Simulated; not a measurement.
Wanted: the native input for a run.

| Item | Value |
| --- | --- |
| Task | band structure |
| Functional | HSEsol |
| Potentials or basis | built-in PAW |
| Cutoff | 420 eV (not typed: the program's choice for these potentials) |
| k mesh | 5 × 5 × 5 |
| Occupations | fermi-dirac, width 0.05 eV |
| Spin | collinear spin, ferromagnetic start |
| Starting moments | [2.0, 0.0] μB |
| Path | [["G", "X", "M", "G", "Z", "R", "A", "Z"], ["X", "R"], ["M", "A"]] |
| Points for each segment of the path | 4 |

The system is CoP.

```
CELL_PARAMETERS angstrom
2.73911 0.00000 0.00000
0.00000 2.73911 0.00000
0.00000 0.00000 2.96042
ATOMIC_POSITIONS crystal
Co 0.00000 0.00000 0.00000
P 0.50000 0.50000 0.50000
```

The cell was built by a generator and needn't be a form met in nature.

The input as run:

input

```
crystal:
  lattice:
    - [2.73911, 0.0, 0.0]
    - [0.0, 2.73911, 0.0]
    - [0.0, 0.0, 2.96042]
  atoms:
    - { symbol: Co, position: [0.0, 0.0, 0.0], spin: 2.0 }
    - { symbol: P, position: [0.5, 0.5, 0.5] }
hamiltonian:
  xc:
    exchange: hjs_pbesol
    correlation: pbesol
    exx: { coeff: 0.25, omega: 0.207 }
  pseudopotentials: { kind: paw }
magnetization:
  spin_polarized: true
kpoints:
  mp_grid: { grid: [5, 5, 5] }
  band_path:
    path:
      - [[0.0, 0.0, 0.0], [0.0, 0.5, 0.0], [0.5, 0.5, 0.0], [0.0, 0.0, 0.0], [0.0, 0.0, 0.5], [0.0, 0.5, 0.5], [0.5, 0.5, 0.5], [0.0, 0.0, 0.5]]
      - [[0.0, 0.5, 0.0], [0.0, 0.5, 0.5]]
      - [[0.5, 0.5, 0.0], [0.5, 0.5, 0.5]]
    npoints: 4
scf:
  occupations: { method: fermi_dirac, width: 0.05 }
  n_extra_bands: 6
output:
  forces: true
  stress: true
  eigenvalues: true
  fatbands: false
  write_density: true
  write_potential: true
  elf: true
  volumetric_format: npy
```

It gave:

* Pressure: -10.4 GPa
* Band gap on the k mesh: none (metal or under the smearing width)
* Net moment: 0.84 μB per cell
* Absolute moment: 1.27 μB per cell
* Site moments: Co +1.05; P -0.05 μB

Caveat: the k mesh is coarse (spacing up to 0.46 Å⁻¹), so the values aren't converged, least of all with exact exchange; the magnetic or orbital state may not be the lowest; a cell with one magnetic atom can't hold antiferromagnetic order, which such compounds often take; the PAW data sets come from PBE, with cores solved anew for the run's functional, which leaves a small shift of forces and pressure; the thresholds are loose for stress.

Run time: 39 s on 1 × NVIDIA H100 80GB HBM3 with 2 threads of AMD EPYC 7R13 Processor (Zen 3), on a shared host, peak memory 1.7 GiB.
